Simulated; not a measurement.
## Cu2O: the change of energy above lowest point and pressure with volume per atom

Results calculated with a development build, not measured. Equation of state of a cubic crystal from periodic Kohn-Sham density functional theory without spin; pressure corrected for the finite basis.

Cell of the first row (space group Fm-3m, No. 225):
```
Cu2O
1.0
      0.0000     2.5320     2.5320
      2.5320     0.0000     2.5320
      2.5320     2.5320     0.0000
Cu O
2 1
Direct
  0.25000 0.25000 0.25000
  0.75000 0.75000 0.75000
  0.00000 0.00000 0.00000
```

Settings of every row: formula Cu2O; structure type antifluorite; functional PBE; spin treatment none; k mesh 18x18x18; occupation method fermi-dirac; occupation width 0.061225619 eV; wave cutoff 700 eV; datasets hard PAW; density cutoff ratio 4.

Limits: a cubic model structure, not a phase known at ambient conditions; modest k-mesh, values are not fully converged in k; the SCF threshold is loose for a stress in some rows.

```csv
row,volume per atom (Å³),energy above lowest point (meV/atom),pressure (GPa)
1,10.822,17.28,8.502
2,11.053,7.38,5.338
3,11.283,1.78,2.517
4,11.513,0,0.002
5,11.743,1.64,-2.242
6,11.974,6.33,-4.243
7,12.204,?,?
```

Question: what energy above lowest point and pressure should row 7 give?

Worked fit of energy above lowest point. Take u = (V_r/V)^(2/3) − 1 with V_r = 11.398 Å³ an atom, which is twice the finite (Eulerian) strain; such expansions in the strain, on which the Birch-Murnaghan equation of state is built, carry the rest volume and the bulk modulus. The shown rows have u = 0.03518, 0.0207, 0.00678, -0.00667, -0.01968, -0.03233. Least squares give energy above lowest point = 0.445 + 131.05 × u + 9778.4 × u² + 2855 × u³ meV/atom; a parabola predicts inner rows, each left out in turn, worse (root mean square 0.036 against 0.014 meV/atom). The rows lie off it by 0.00, 0.01, 0.00, -0.01, 0.01, 0.00. Its lowest point lies at u = -0.0067, or V = 11.51 Å³ an atom, and the curvature there gives the bulk modulus at fixed shape and fractions, B = (4/9)(1 + u)² E″(u)/V = 119 GPa. The withheld row has u = -0.04453, so the fit gives 0.445 + 131.05 × (-0.04453) + 9778.4 × (-0.04453)² + 2855 × (-0.04453)³ = 13.75 meV/atom.

The calculation gave 13.73 meV/atom. The fit lies 0.02 meV/atom (0.12 % of the column's range) above it; its largest miss of a shown row is 0.01 meV/atom. This row lies beyond the range of the fit.

Worked fit of pressure. Take u = (V_r/V)^(2/3) − 1 with V_r = 11.398 Å³ an atom, which is twice the finite (Eulerian) strain; such expansions in the strain, on which the Birch-Murnaghan equation of state is built, carry the rest volume and the bulk modulus. The shown rows have u = 0.03518, 0.0207, 0.00678, -0.00667, -0.01968, -0.03233. Least squares give pressure = 1.224 + 187.172 × u + 559.74 × u² GPa; a straight line predicts inner rows, each left out in turn, worse (root mean square 0.25 against 0.002 GPa). The rows lie off it by 0.001, 0.000, -0.002, 0.002, 0.001, -0.001. The pressure vanishes at u = -0.0067, or V = 11.51 Å³ an atom, and there the bulk modulus at fixed shape and fractions is B = −V dP/dV = (2/3)(1 + u) dP/du = 119 GPa. The withheld row has u = -0.04453, so the fit gives 1.224 + 187.172 × (-0.04453) + 559.74 × (-0.04453)² = -6.001 GPa.

The calculation gave -6.027 GPa. The fit lies 0.026 GPa (0.18 % of the column's range) above it; its largest miss of a shown row is 0.002 GPa. This row lies beyond the range of the fit.
